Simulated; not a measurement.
Run on hcp Cu (10-10), 6 layers: DFT, PBE, all-electron LAPW, scalar-relativistic.

The slab is cut from a bulk crystal relaxed on PAW files (its atoms may have been relaxed since), whose type needn't be the stable one.

Command: `dft run input.yaml --threads 2 --pin off --max-ram 4096MiB --backend cpu --events-out ev --progress --plain --runs-dir out` It took 4.9 min on 2 threads of AMD EPYC 7R43 64-Core Processor (Zen 3), with other jobs on the host, peak memory 1.2 GiB.

```yaml
crystal:
  lattice:
    - [2.5589948731, 0.0, 0.0]
    - [0.0, 4.2211463337, 0.0]
    - [0.0, 0.0, 21.171]
  atoms:
    - { symbol: Cu, position: [0.25, 0.75, 0.3778747501] }
    - { symbol: Cu, position: [0.75, 0.25, 0.4127676789] }
    - { symbol: Cu, position: [0.75, 0.75, 0.4825535356] }
    - { symbol: Cu, position: [0.25, 0.25, 0.5174464644] }
    - { symbol: Cu, position: [0.25, 0.75, 0.5872323211] }
    - { symbol: Cu, position: [0.75, 0.25, 0.6221252499] }
kpoints:
  mp_grid: { grid: [14, 9, 1] }
scf:
  occupations: { method: fermi_dirac, width: 0.08 }
hamiltonian:
  xc: pbe
  pseudopotentials: { kind: all_electron, lapw: { basis_error: 0.001 } }
output:
  forces: true
  stress: true
  eigenvalues: true
  populations: true
  dos: { projected: true, de: 0.2, e_range: [-14, 8] }
efield:
  axis: 3
  amplitude: 0
  dipole_correction: true
```

Output:

```
Cu: projections on atomic orbitals take those of the free atom 1s2 2s2 2p6 3s2 3p6 3d10 4s1, of charge +0.00 (hamiltonian.pseudopotentials.projection_atoms)
LAPW: plane waves up to 8.781 Å⁻¹, error target 1.0e-3 eV per atom; small_component_spin mean_spin; Cu in spheres of 1.279 Å, 19 of its electrons in bands, Dirac shells [] (how accurate: hamiltonian.pseudopotentials.lapw.basis_error, Limitations)
Engine: dft
Pseudopotentials: kind: all_electron
Pseudopotential: Cu, LAPW, valence charge 19, lapw/all_electron/scalar/gaussian/Cu, Koelling and Harmon's equation, gaussian nucleus
Functional definition: PBE
  parameter kappa = 0.804
  parameter beta = 0.06672455060314922
  exchange = pbe_x(kappa = kappa, mu = beta*pi^2/3)
  correlation = pbe_c(beta = beta)
Crystal: 6 atoms, lattice volume = 228.687 Å³
Basis set: ecut = 293.79991900166567 eV, 2631 PW (Γ), exchange–correlation at level 2
Bands: 69, of which v1, the nominal top of the filled ones, is band 57 counted from 1 (56 counted from 0)
Symmetry: 4 space group operations
k-points: 40 of 126
Non-local potential: Cu, projectors of the file, none
Initial density: superposition of atomic densities (neutral atoms: chi_scale 0, normalization atom)
Initial wavefunctions: plane waves of lowest kinetic energy (no species holds an atomic orbital)
Functional: x = pbe(κ = 0.804, μ = 0.2195149727645171), c = pbe(β = 0.06672455060314922)
iter 1 solved again at ethr=9.42e-4 eV; its pass at ethr=1.00e-1 eV (dr2=1.07e0 eV) is discarded
SCF iter   1: F=—  HF=-270208.336858 eV  |F-HF|=—  |Δ(HF+E_count)|=         —  Δρ=2.60e-2  dr2=1.08e0  ethr=9.42e-4  p=-0.000 e·Å  D=-1.28e-15 V/Å  ΔV_dip=0.00 eV  dr2_dipole=6.11e-26  V_vac-E_F(+/−)=4.42/4.42 eV  ⟨swp⟩=2.4  Hψ=18144  notcnv=0
efield: sawtooth ramp at fractional position 0.9500 (placed from the atoms, in the widest stretch of the axis that holds none; the zero of the levels goes with the place), width 0.1000; the density the first Hamiltonian is built on has a dipole p = -0.000 e·Å; the dipole correction subtracts the counter field D = -2.56e-14 V/Å, which shifts the + side's vacuum level by +0.00 eV against the − side's; the planar-averaged density in the ramp window peaks in size at 7.2e-7 e/Å³
preconditioner: auto → LDOS  [metal: Δε(μ)=0.049 eV  Ē_g=7.237 eV  σ=0.080 eV  W_gap=0.15  n_scr=42 (ndim 8)  ℏωp=19.9 eV  f_vac=0.630  D(μ)=3.14/eV (n_scr^D=16)  β→1.0]
SCF iter   2: F=—  HF=-270227.445206 eV  |F-HF|=—  |Δ(HF+E_count)|=    1.91e1  Δρ=1.91e-2  dr2=3.30e0  ethr=9.42e-4  p=-0.000 e·Å  D=-4.26e-7 V/Å  ΔV_dip=0.00 eV  dr2_dipole=3.85e-11  V_vac-E_F(+/−)=3.51/3.51 eV  ⟨swp⟩=3.4  Hψ=10061  notcnv=0  defer=1  recentre
SCF iter   3: F=—  HF=-270203.930343 eV  |F-HF|=—  |Δ(HF+E_count)|=    2.35e1  Δρ=5.91e-3  dr2=1.50e-1  ethr=9.42e-4  p=-0.000 e·Å  D=-1.20e-8 V/Å  ΔV_dip=0.00 eV  dr2_dipole=9.03e-14  V_vac-E_F(+/−)=5.00/5.00 eV  ⟨swp⟩=3.4  Hψ=10073  notcnv=0
iter 4 solved again at ethr=1.13e-5 eV; its pass at ethr=1.31e-4 eV (dr2=1.29e-2 eV) is discarded
SCF iter   4: F=—  HF=-270203.878087 eV  |F-HF|=—  |Δ(HF+E_count)|=         —  Δρ=2.73e-3  dr2=1.30e-2  ethr=1.13e-5  p=-0.000 e·Å  D=-3.65e-8 V/Å  ΔV_dip=0.00 eV  dr2_dipole=6.59e-14  V_vac-E_F(+/−)=4.63/4.63 eV  ⟨swp⟩=2.0  Hψ=14367  notcnv=0
the basis was enlarged: its passes take 480.3 KiB over the memory plan, 2 of 2 planned eigensolver slots
SCF iter   5: F=—  HF=-270203.840857 eV  |F-HF|=—  |Δ(HF+E_count)|=   3.72e-2  Δρ=1.42e-3  dr2=3.47e-3  ethr=1.13e-5  p=-0.000 e·Å  D=-5.84e-9 V/Å  ΔV_dip=0.00 eV  dr2_dipole=7.55e-15  V_vac-E_F(+/−)=4.66/4.66 eV  ⟨swp⟩=3.0  Hψ=8224  notcnv=0
SCF iter   6: F=—  HF=-270203.842060 eV  |F-HF|=—  |Δ(HF+E_count)|=   1.20e-3  Δρ=4.03e-4  dr2=4.60e-4  ethr=3.05e-6  p=-0.000 e·Å  D=-5.28e-9 V/Å  ΔV_dip=0.00 eV  dr2_dipole=4.88e-15  V_vac-E_F(+/−)=4.60/4.60 eV  ⟨swp⟩=2.8  Hψ=7891  notcnv=0
SCF iter   7: F=—  HF=-270203.842220 eV  |F-HF|=—  |Δ(HF+E_count)|=   1.60e-4  Δρ=8.08e-5  dr2=2.50e-5  ethr=4.04e-7  p=0.000 e·Å  D=2.25e-8 V/Å  ΔV_dip=-0.00 eV  dr2_dipole=3.81e-14  V_vac-E_F(+/−)=4.57/4.57 eV  ⟨swp⟩=3.0  Hψ=8004  notcnv=0
SCF iter   8: F=—  HF=-270203.842211 eV  |F-HF|=—  |Δ(HF+E_count)|=   9.24e-6  Δρ=4.01e-5  dr2=6.66e-6  ethr=2.19e-8  p=-0.000 e·Å  D=-4.06e-9 V/Å  ΔV_dip=0.00 eV  dr2_dipole=2.38e-15  V_vac-E_F(+/−)=4.57/4.57 eV  ⟨swp⟩=3.0  Hψ=7928  notcnv=0
SCF iter   9: F=—  HF=-270203.842213 eV  |F-HF|=—  |Δ(HF+E_count)|=   2.65e-6  Δρ=1.04e-5  dr2=2.94e-7  ethr=5.85e-9  p=0.000 e·Å  D=9.45e-9 V/Å  ΔV_dip=-0.00 eV  dr2_dipole=6.41e-15  V_vac-E_F(+/−)=4.57/4.57 eV  ⟨swp⟩=2.9  Hψ=7890  notcnv=0
SCF iter  10: F=-270203.842214 eV  HF=-270203.842214 eV  |F-HF|=4.47e-8  |Δ(HF+E_count)|=   5.90e-7  Δρ=2.87e-6  dr2=2.50e-8  ethr=2.58e-10  p=-0.000 e·Å  D=-1.64e-8 V/Å  ΔV_dip=0.00 eV  dr2_dipole=2.29e-14  V_vac-E_F(+/−)=4.57/4.57 eV  ⟨swp⟩=3.0  Hψ=8500  notcnv=0
SCF 1 converged in 10 iterations: F = -270203.842214 eV  dr2 = 2.50e-8
SCF converged after 10 iterations
Free energy (F): -270203.842214 eV
Harris-Foulkes:  -270203.842214 eV  (|F-HF|=4.47e-8)
Internal energy: -270203.797004 eV  (E = F + TS)
E sigma→0 (E₀):  -270203.819609 eV
Entropy (-TS):   -0.045210 eV (-7.535 meV/atom)
Fermi energy:    2.028217 eV
Dipole field:    D = -0.000000 V/Å  (p = -0.000000 e·Å, saw-weighted, corrected)
Work function:   Φ+ = 4.5657 eV   Φ− = 4.5657 eV
Levels:          The Fermi level and band energies are counted from a zero that moves with the ramp; work functions are not
--- Per-component energies (eV) ---
  E_band       = -3803.077695
  E_kinetic    = 274842.216393
  E_xc         = -11040.683958
  E_efield     = 0.000000  (sawtooth field / dipole correction)
  E_electrostatic = -534005.329439  (all electrons and nuclei)
  E_smearing   = -0.045210  (= −TS)
  E_closure    = 0.000000  (closes the sum)
  E_atoms      = -270183.194740  (free atoms, spherical and without spin; not in F)
  Σ components = -270203.842214   (vs F -270203.842214, Δ=0.00e0)
  Basis errors (estimates in eV, not in F): energy 3.3e-4 per atom: plane waves 2.9e-4 (1.6e-4 summed), levels above the bands 7.2e-45, relativity 2.6e-8, radial functions 3.8e-5, core shells 1.7e-10; eigenvalues (radial functions only) 6.2e-7; not estimated: angular momenta, meshes, grids; target (lapw.basis_error) 1.0e-3; muffin-tin radii Cu 1.279 Å
--- Forces (eV/Å), atoms counted from 1 ---
  atom   1  Cu     0.00000000     0.00000000     0.34410898
  atom   2  Cu     0.00000000     0.00000000    -0.18260452
  atom   3  Cu     0.00000000     0.00000000    -0.22913413
  atom   4  Cu     0.00000000     0.00000000     0.22913324
  atom   5  Cu     0.00000000     0.00000000     0.18260433
  atom   6  Cu     0.00000000     0.00000000    -0.34410821
  max |Σ_I F_I| component: 3.06e-7 eV/Å
--- Stress (GPa, compression-positive) ---
       -1.576494       0.000000       0.000000
        0.000000      -1.706963       0.000000
        0.000000       0.000000      -0.653681
  P = ⅓ Tr σ = -1.3124 GPa (-13.124 kbar)
--- Band table (eV; the first three rows and the last of 40) ---
  k-point 0: bands = ["-110.4731", "-110.4648", "-110.3142", "-110.3141", "-110.0221", "-110.0221", "-67.8839", "-67.8454", "-67.8426", "-67.8282", "-67.8180", "-67.8094", "-67.7018", "-67.7016", "-67.6779", "-67.6776", "-67.6645", "-67.6613", "-67.4199", "-67.4199", "-67.4055", "-67.4055", "-67.3623", "-67.3623", "-6.5514", "-4.6924", "-2.9615", "-2.5442", "-2.1585", "-1.9060", "-1.8357", "-1.1076", "-0.9796", "-0.9142", "-0.7569", "-0.7315", "-0.6738", "-0.6734", "-0.5423", "-0.5336", "-0.3990", "-0.3918", "-0.3718", "-0.3598", "-0.2737", "-0.2556", "-0.1298", "-0.0592", "0.0761", "0.1124", "0.2108", "0.4417", "0.5431", "0.5630", "0.5672", "0.7144", "0.7181", "2.0792", "2.2260", "4.6420", "5.2848", "5.8858", "6.4525", "6.6817", "6.9499", "7.4740", "8.0938", "8.1581", "8.9981"]
  k-point 1: bands = ["-110.4729", "-110.4650", "-110.3142", "-110.3141", "-110.0221", "-110.0221", "-67.8824", "-67.8450", "-67.8439", "-67.8277", "-67.8187", "-67.8100", "-67.7017", "-67.7012", "-67.6778", "-67.6776", "-67.6643", "-67.6615", "-67.4200", "-67.4199", "-67.4058", "-67.4058", "-67.3623", "-67.3622", "-6.4436", "-4.5975", "-2.9302", "-2.5944", "-2.1475", "-1.9588", "-1.7441", "-1.2306", "-0.9997", "-0.9195", "-0.8232", "-0.8087", "-0.7339", "-0.5862", "-0.5590", "-0.5475", "-0.4515", "-0.4280", "-0.3608", "-0.3354", "-0.2022", "-0.1495", "-0.1444", "0.0945", "0.1027", "0.1215", "0.1949", "0.4159", "0.5352", "0.5640", "0.6010", "0.6967", "0.6989", "1.6587", "2.1540", "3.7456", "5.3211", "6.0300", "6.6516", "6.7669", "6.8828", "7.9388", "8.1950", "8.5238", "9.8986"]
  k-point 2: bands = ["-110.4722", "-110.4657", "-110.3142", "-110.3141", "-110.0221", "-110.0221", "-67.8781", "-67.8475", "-67.8433", "-67.8260", "-67.8209", "-67.8116", "-67.7011", "-67.7004", "-67.6777", "-67.6775", "-67.6640", "-67.6618", "-67.4201", "-67.4200", "-67.4067", "-67.4067", "-67.3621", "-67.3621", "-6.1241", "-4.3205", "-2.8448", "-2.8177", "-2.1262", "-2.0529", "-1.5900", "-1.4755", "-1.0561", "-1.0178", "-0.8968", "-0.8818", "-0.6896", "-0.6770", "-0.5614", "-0.5501", "-0.4851", "-0.4796", "-0.3478", "-0.2843", "-0.0828", "-0.0730", "-0.0225", "0.1483", "0.1494", "0.1557", "0.3215", "0.3352", "0.5086", "0.5661", "0.6461", "0.6597", "0.7260", "0.8268", "2.3630", "2.4634", "4.6819", "5.3400", "6.9069", "6.9589", "7.9355", "8.6586", "8.8635", "9.1559", "10.1583"]
  k-point 39: bands = ["-110.4643", "-110.4643", "-110.3096", "-110.3096", "-110.0176", "-110.0176", "-67.8875", "-67.8875", "-67.8391", "-67.8391", "-67.8326", "-67.8326", "-67.7327", "-67.7327", "-67.6960", "-67.6960", "-67.6591", "-67.6591", "-67.4733", "-67.4733", "-67.4028", "-67.4028", "-67.3580", "-67.3580", "-2.4984", "-2.4984", "-2.2648", "-2.2648", "-1.7840", "-1.7840", "-1.5016", "-1.5016", "-1.4000", "-1.4000", "-1.0388", "-1.0388", "-0.5889", "-0.5889", "-0.3695", "-0.3695", "-0.2148", "-0.2148", "-0.0325", "-0.0325", "0.1896", "0.1896", "0.2964", "0.2964", "0.4524", "0.4524", "0.6392", "0.6392", "0.7255", "0.7255", "2.7154", "2.7154", "3.0256", "3.0256", "3.6243", "3.6243", "6.9022", "6.9022", "7.6842", "7.6842", "8.5915", "8.5915", "10.0477", "10.0477", "11.2439"]
--- Löwdin populations: 6 sites ---
  site symbol       q [e]
     0     Cu     28.9007
     1     Cu     28.8668
     2     Cu     28.8503
     3     Cu     28.8503
     4     Cu     28.8668
     5     Cu     28.9007
  spilling = 0.004392 (of n_electrons = 174.000000)
```

populations.tsv:

```
# site	symbol	l	j	q
# orbitals = lowdin
# n_electrons = 174.000000
# spilling = 0.004392
# projection_atom_Cu: 1s2 2s2 2p6 3s2 3p6 3d10 4s1
0	Cu	0_1S	-	1.999995
0	Cu	0_2S	-	1.999756
0	Cu	0_3S	-	1.993515
0	Cu	0_4S	-	1.080076
0	Cu	1_2P	-	5.999998
0	Cu	1_3P	-	5.999219
0	Cu	2_3D	-	9.828110
1	Cu	0_1S	-	1.999993
1	Cu	0_2S	-	1.999667
1	Cu	0_3S	-	1.991114
1	Cu	0_4S	-	1.067163
1	Cu	1_2P	-	5.999999
1	Cu	1_3P	-	5.999268
1	Cu	2_3D	-	9.809640
2	Cu	0_1S	-	1.999993
2	Cu	0_2S	-	1.999618
2	Cu	0_3S	-	1.989850
2	Cu	0_4S	-	1.053070
2	Cu	1_2P	-	5.999999
2	Cu	1_3P	-	5.999282
2	Cu	2_3D	-	9.808536
3	Cu	0_1S	-	1.999993
3	Cu	0_2S	-	1.999618
3	Cu	0_3S	-	1.989850
3	Cu	0_4S	-	1.053070
3	Cu	1_2P	-	5.999999
3	Cu	1_3P	-	5.999282
3	Cu	2_3D	-	9.808536
4	Cu	0_1S	-	1.999993
4	Cu	0_2S	-	1.999667
4	Cu	0_3S	-	1.991114
4	Cu	0_4S	-	1.067163
4	Cu	1_2P	-	5.999999
4	Cu	1_3P	-	5.999268
4	Cu	2_3D	-	9.809640
5	Cu	0_1S	-	1.999995
5	Cu	0_2S	-	1.999756
5	Cu	0_3S	-	1.993515
5	Cu	0_4S	-	1.080076
5	Cu	1_2P	-	5.999998
5	Cu	1_3P	-	5.999219
5	Cu	2_3D	-	9.828110
```

Next run (atoms relaxed), as changes to the input before:

```diff
   atoms:
-    - { symbol: Cu, position: [0.25, 0.75, 0.3778747501] }
-    - { symbol: Cu, position: [0.75, 0.25, 0.4127676789] }
-    - { symbol: Cu, position: [0.75, 0.75, 0.4825535356] }
-    - { symbol: Cu, position: [0.25, 0.25, 0.5174464644] }
-    - { symbol: Cu, position: [0.25, 0.75, 0.5872323211] }
-    - { symbol: Cu, position: [0.75, 0.25, 0.6221252499] }
+    - { symbol: Cu, position: [0.25, 0.75, 0.3827577637] }
+    - { symbol: Cu, position: [0.75, 0.25, 0.4108373295] }
+    - { symbol: Cu, position: [0.75, 0.75, 0.4835258657] }
+    - { symbol: Cu, position: [0.25, 0.25, 0.5164741297] }
+    - { symbol: Cu, position: [0.25, 0.75, 0.5891626714] }
+    - { symbol: Cu, position: [0.75, 0.25, 0.6172422399] }
 kpoints:
   eigenvalues: true
-  populations: true
-  dos: { projected: true, de: 0.2, e_range: [-14, 8] }
+relax:
+  f_tol: 0.01
+  max_steps: 12
 efield:
```

Command: `dft run input.yaml --threads 2 --pin off --max-ram 4096MiB --backend cpu --events-out ev --progress --plain --runs-dir out` It took 6.9 min on 2 threads of AMD EPYC 7R43 64-Core Processor (Zen 3), with other jobs on the host, peak memory 1.4 GiB.

Results part of the output:

```
SCF converged after 2 iterations
Free energy (F): -270203.881089 eV
Harris-Foulkes:  -270203.881089 eV  (|F-HF|=6.75e-9)
Internal energy: -270203.838557 eV  (E = F + TS)
E sigma→0 (E₀):  -270203.859823 eV
Entropy (-TS):   -0.042532 eV (-7.089 meV/atom)
Fermi energy:    1.990997 eV
Dipole field:    D = -0.000000 V/Å  (p = -0.000000 e·Å, saw-weighted, corrected)
Work function:   Φ+ = 4.6256 eV   Φ− = 4.6256 eV
Levels:          The Fermi level and band energies are counted from a zero that moves with the ramp; work functions are not
--- Per-component energies (eV) ---
  E_band       = -3812.894662
[... lines left out ...]
  k-point 1: bands = ["-110.5343", "-110.5259", "-110.3705", "-110.3705", "-110.1526", "-110.1526", "-67.9407", "-67.9105", "-67.9089", "-67.8907", "-67.8734", "-67.8720", "-67.7682", "-67.7679", "-67.7376", "-67.7374", "-67.7108", "-67.7086", "-67.5430", "-67.5429", "-67.5371", "-67.5371", "-67.4908", "-67.4907", "-6.5631", "-4.7495", "-3.0627", "-2.6977", "-2.2673", "-2.1231", "-1.8935", "-1.3656", "-1.1172", "-1.0100", "-0.8361", "-0.8309", "-0.8000", "-0.6881", "-0.6163", "-0.5738", "-0.5715", "-0.4789", "-0.4574", "-0.4534", "-0.3622", "-0.1709", "-0.1689", "-0.0017", "0.0167", "0.1267", "0.1509", "0.3715", "0.4993", "0.5089", "0.5608", "0.6649", "0.6652", "1.5288", "2.1138", "3.5820", "5.5482", "6.0144", "6.6563", "6.8266", "6.8319", "7.8589", "8.2470", "8.5752", "9.8409"]
  k-point 2: bands = ["-110.5335", "-110.5267", "-110.3705", "-110.3704", "-110.1526", "-110.1526", "-67.9366", "-67.9114", "-67.9083", "-67.8890", "-67.8771", "-67.8737", "-67.7666", "-67.7660", "-67.7374", "-67.7372", "-67.7107", "-67.7090", "-67.5432", "-67.5431", "-67.5390", "-67.5390", "-67.4906", "-67.4906", "-6.2437", "-4.4682", "-2.9593", "-2.9354", "-2.2376", "-2.2106", "-1.7253", "-1.5244", "-1.1856", "-1.0483", "-0.9583", "-0.8944", "-0.7758", "-0.7375", "-0.6788", "-0.5977", "-0.5894", "-0.5357", "-0.4743", "-0.4079", "-0.2350", "-0.1429", "-0.1292", "0.0173", "0.0852", "0.1306", "0.2799", "0.3337", "0.4781", "0.5042", "0.5870", "0.6111", "0.6951", "0.7399", "2.3044", "2.3671", "4.6841", "5.5959", "6.9421", "7.0062", "7.9272", "8.5844", "8.9072", "9.1812", "10.0650"]
  k-point 39: bands = ["-110.5255", "-110.5255", "-110.3659", "-110.3659", "-110.1481", "-110.1481", "-67.9499", "-67.9499", "-67.9044", "-67.9044", "-67.8894", "-67.8894", "-67.7939", "-67.7939", "-67.7614", "-67.7614", "-67.7057", "-67.7057", "-67.5940", "-67.5940", "-67.5359", "-67.5359", "-67.4870", "-67.4870", "-2.6032", "-2.6032", "-2.4022", "-2.4022", "-1.9879", "-1.9879", "-1.6135", "-1.6135", "-1.5270", "-1.5270", "-1.1782", "-1.1782", "-0.6771", "-0.6771", "-0.4263", "-0.4263", "-0.2801", "-0.2801", "-0.0909", "-0.0909", "0.1417", "0.1417", "0.2790", "0.2790", "0.4152", "0.4152", "0.5960", "0.5960", "0.6740", "0.6740", "2.6238", "2.6238", "2.8716", "2.8716", "3.4981", "3.4981", "6.9221", "6.9222", "7.6814", "7.6814", "8.6552", "8.6552", "10.0679", "10.0679", "11.4520"]
--- Relaxed structure (2 steps of the walk, 2 accepted, 0 SCFs on fresh bases) ---
  F+E_penalty+E_count = -270203.88108936 eV   max|allowed force component| = 7.900e-3 eV/Å
  atoms:
    - { symbol: Cu, position: [0.25000000000000006, 0.75, 0.38275776370000003] }
    - { symbol: Cu, position: [0.7500000000000001, 0.25, 0.41083732950000007] }
    - { symbol: Cu, position: [0.7500000000000001, 0.75, 0.48352586570000006] }
    - { symbol: Cu, position: [0.25000000000000006, 0.25, 0.5164741297000001] }
    - { symbol: Cu, position: [0.25000000000000006, 0.75, 0.5891626714000001] }
    - { symbol: Cu, position: [0.7500000000000001, 0.25, 0.6172422399000002] }
```

Next run (Zn in place of Cu in the outer layer), as changes to the input before:

```diff
   atoms:
-    - { symbol: Cu, position: [0.25, 0.75, 0.3827577637] }
+    - { symbol: Zn, position: [0.25, 0.75, 0.3827577637] }
   eigenvalues: true
-relax:
-  f_tol: 0.01
-  max_steps: 12
 efield:
```

Results part of the output:

```
SCF 1 converged in 12 iterations: F = -274043.060931 eV  dr2 = 1.56e-8
SCF converged after 12 iterations
Free energy (F): -274043.060931 eV
Harris-Foulkes:  -274043.060931 eV  (|F-HF|=1.69e-9)
Internal energy: -274043.013074 eV  (E = F + TS)
E sigma→0 (E₀):  -274043.037002 eV
Entropy (-TS):   -0.047857 eV (-7.976 meV/atom)
Fermi energy:    2.147609 eV
Dipole field:    D = -0.011950 V/Å  (p = -0.015102 e·Å, saw-weighted, corrected)
Work function:   Φ+ = 4.6823 eV   Φ− = 4.4293 eV
Levels:          The Fermi level and band energies are counted from a zero that moves with the ramp; work functions are not
[... lines left out ...]
  max |Σ_I F_I| component: 1.81e-4 eV/Å
--- Stress (GPa, compression-positive) ---
       -0.029639       0.000000       0.000000
        0.000000      -0.507551       0.000000
        0.000000       0.000000       0.791238
  P = ⅓ Tr σ = 0.0847 GPa (0.847 kbar)
--- Band table (eV; the first three rows and the last of 40) ---
  k-point 0: bands = ["-123.9796", "-110.5300", "-110.5154", "-110.3972", "-110.2219", "-110.0143", "-78.1540", "-78.1200", "-78.1156", "-67.9595", "-67.9104", "-67.8828", "-67.8824", "-67.8679", "-67.8477", "-67.7728", "-67.7639", "-67.7415", "-67.6237", "-67.5943", "-67.5541", "-67.4083", "-67.3989", "-67.3468", "-6.9875", "-5.7972", "-5.3002", "-5.0217", "-4.8846", "-4.6645", "-4.6618", "-3.0265", "-2.4609", "-2.0695", "-1.8627", "-1.6387", "-1.0762", "-1.0292", "-0.8299", "-0.7360", "-0.6483", "-0.5820", "-0.5399", "-0.5273", "-0.4086", "-0.3751", "-0.3194", "-0.2543", "-0.1167", "-0.0721", "0.0206", "0.0443", "0.1607", "0.3532", "0.4883", "0.6189", "0.8314", "1.7290", "1.8019", "4.1136", "5.2395", "5.4552", "6.4075", "6.5600", "6.7668", "7.1668", "7.9543", "8.2383", "8.7246"]
  k-point 1: bands = ["-123.9796", "-110.5300", "-110.5154", "-110.3972", "-110.2219", "-110.0143", "-78.1540", "-78.1200", "-78.1156", "-67.9594", "-67.9104", "-67.8828", "-67.8819", "-67.8679", "-67.8473", "-67.7729", "-67.7647", "-67.7416", "-67.6230", "-67.5942", "-67.5542", "-67.4084", "-67.3996", "-67.3467", "-6.8870", "-5.7693", "-5.2731", "-5.0230", "-4.8331", "-4.6673", "-4.6554", "-2.9847", "-2.5033", "-2.0694", "-1.8507", "-1.6397", "-1.1927", "-1.0356", "-0.8493", "-0.7189", "-0.7029", "-0.6434", "-0.5676", "-0.5490", "-0.3800", "-0.3548", "-0.3178", "-0.2326", "-0.1108", "-0.0928", "0.0263", "0.1576", "0.2499", "0.3467", "0.4563", "0.6220", "0.8023", "1.1871", "1.8733", "3.2409", "5.3151", "5.8725", "6.3632", "6.5641", "6.8680", "7.5797", "8.0642", "8.5359", "9.5066"]
  k-point 2: bands = ["-123.9796", "-110.5299", "-110.5155", "-110.3972", "-110.2219", "-110.0143", "-78.1540", "-78.1200", "-78.1156", "-67.9595", "-67.9101", "-67.8827", "-67.8812", "-67.8677", "-67.8459", "-67.7733", "-67.7668", "-67.7418", "-67.6212", "-67.5940", "-67.5544", "-67.4086", "-67.4015", "-67.3465", "-6.5984", "-5.7026", "-5.2232", "-5.0186", "-4.6682", "-4.6451", "-4.6418", "-2.9039", "-2.6742", "-2.0779", "-1.9167", "-1.5958", "-1.4237", "-1.0703", "-0.9656", "-0.7911", "-0.7007", "-0.6864", "-0.6434", "-0.5260", "-0.4267", "-0.4033", "-0.2671", "-0.2400", "-0.0922", "-0.0079", "0.0422", "0.3224", "0.3298", "0.3697", "0.3791", "0.5280", "0.6224", "0.7280", "1.9965", "2.1553", "4.3963", "5.4080", "6.7746", "7.0950", "7.8287", "8.2020", "8.8648", "9.1232", "9.6167"]
  k-point 39: bands = ["-123.9771", "-110.5252", "-110.5109", "-110.3928", "-110.2173", "-110.0098", "-78.1527", "-78.1513", "-78.1129", "-67.9546", "-67.9384", "-67.9269", "-67.9020", "-67.8808", "-67.8354", "-67.7897", "-67.7721", "-67.7658", "-67.6513", "-67.6164", "-67.5496", "-67.4591", "-67.3985", "-67.3429", "-5.4914", "-5.4012", "-4.9673", "-4.9000", "-4.6635", "-2.4445", "-2.3919", "-2.3024", "-2.2212", "-1.8410", "-1.5385", "-1.4740", "-1.3369", "-1.3241", "-1.1244", "-0.9134", "-0.5238", "-0.4761", "-0.4098", "-0.3979", "-0.2104", "-0.0629", "0.0398", "0.1058", "0.2481", "0.4046", "0.4131", "0.4884", "0.7156", "0.8036", "1.7982", "2.1966", "2.6763", "2.8599", "3.2042", "3.5832", "5.3577", "6.5176", "7.4461", "7.5046", "8.2862", "8.4972", "9.6028", "9.9990", "10.9773"]
```

The cell is 1×1, so reconstructions are forbidden.
